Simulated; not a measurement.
# BF2: from a trial structure to a relaxed crystal

Level of theory: DFT PBE, scalar-relativistic, plane waves, PAW. Cutoff 420 eV, Γ-centred k mesh, Gaussian smearing, no spin polarisation in the final step.

BF2 was placed on the sites of a reported LaI2 cell (I4/mmm, No. 139), with B in place of La, F in place of I, at a guessed volume.

```xyz
3
Lattice="-1.4887 1.4887 5.3026 1.4887 -1.4887 5.3026 1.4887 1.4887 -5.3026" Properties=species:S:1:pos:R:3 pbc="T T T"
B     0.0000    0.0000    0.0000
F     0.0000    0.0000    3.8709
F     0.0000    0.0000    6.7343
```

Cell and atoms relax at zero pressure; the relaxation can't lower the symmetry of the start. After a coarse first stage the cell is made exact in the group found at 0.06 Å.

Formation energies are uncorrected and refer to the elements' standard structures at the same level (F₂ as a molecule).

**Question.** Describe the relaxed structure.

**Answer.** It keeps I4/mmm (No. 139). Conventional cell: a = 2.502 Å, c = 11.164 Å. Around B lie 8 F at 2.08 Å and 4 B at 2.50 Å; F is coordinated by 4 B at 2.08 Å, 1 F at 2.19 Å and 4 F at 2.50 Å.

```cif
data_structure
_symmetry_space_group_name_H-M 'I4/mmm'
_symmetry_Int_Tables_number 139
_cell_length_a 2.5016
_cell_length_b 2.5016
_cell_length_c 11.1636
_cell_angle_alpha 90.000
_cell_angle_beta 90.000
_cell_angle_gamma 90.000
_cell_volume 69.86
loop_
_atom_site_label
_atom_site_type_symbol
_atom_site_symmetry_multiplicity
_atom_site_Wyckoff_symbol
_atom_site_fract_x
_atom_site_fract_y
_atom_site_fract_z
_atom_site_occupancy
B1 B 2 a 0.00000 0.00000 0.00000 1
F1 F 4 e 0.00000 0.00000 0.40204 1
```

**Question.** What are its volume, energy, density and gap?

**Answer.** The volume per atom is 11.6 Å³ and the density is 2.3 g/cm³. The energy over the elements is 0.07 eV/atom and the gap on the 26×26×26 mesh is 0 eV (a metal).

The final run used a 26×26×26 mesh on its 3-atom cell and 0.10 eV smearing. The k mesh leaves about 4 meV/atom of noise in metals. No dispersion correction is applied, so the spacing between layers, chains or molecules is poorly fixed, and with it the volume and density. A structure relaxed within its symmetry needn't be a true minimum.

Cost: 3 runs of about 4.7 core-minutes in all, on Arm Neoverse N1 (shared hosts).